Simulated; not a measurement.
Relaxing HgI2 in the fluorite type

First guess:

```xyz
3
Lattice="0.0000 3.3121 3.3121 3.3121 0.0000 3.3121 3.3121 3.3121 0.0000" Properties=species:S:1:pos:R:3 pbc="T T T"
Hg    0.0000    0.0000    0.0000
I     1.6560    1.6560    1.6560
I     4.9681    4.9681    4.9681
```

Level of theory: DFT, PBE, PAW with the program's default frozen-core files, scalar-relativistic.

Cell and atoms relax within the symmetry of the start on a 11×11×11 k mesh with 0.08 eV Fermi–Dirac smearing.

The start is built from a prototype, known or not as a phase of this compound; the cutoff is 420 eV.

Spin–orbit coupling is left out, though it moves levels of the heavy atoms by tenths of an eV or more.

Question: What is the pressure of the first guess?

Answer: 36.1 GPa.

Question: What does it relax to?

Answer: a = 7.743 Å, b = 7.743 Å, c = 7.743 Å, α = 90.00°, β = 90.00°, γ = 90.00° (conventional cell), 38.69 Å³ per atom:
```cif
data_structure
_symmetry_space_group_name_H-M 'Fm-3m'
_symmetry_Int_Tables_number 225
_cell_length_a 7.7432
_cell_length_b 7.7432
_cell_length_c 7.7432
_cell_angle_alpha 90.000
_cell_angle_beta 90.000
_cell_angle_gamma 90.000
_cell_volume 464.27
loop_
_atom_site_label
_atom_site_type_symbol
_atom_site_symmetry_multiplicity
_atom_site_Wyckoff_symbol
_atom_site_fract_x
_atom_site_fract_y
_atom_site_fract_z
_atom_site_occupancy
Hg1 Hg 4 a 0.00000 0.00000 0.00000 1
I1 I 8 c 0.25000 0.75000 0.75000 1
```

Question: How much energy does the relaxation release?

Answer: 1034 meV/atom.

Cost: the run behind this (3 atoms in its input) took 89 s of wall time on one thread of Arm Neoverse V1, with a peak memory of 0.48 GiB. The command was `dft run input.yaml --threads 1 --pin off --max-ram 3072MiB --backend cpu --events-out ev --progress --plain --runs-dir out`. The host was shared, so the time is rough. The program was a development build.
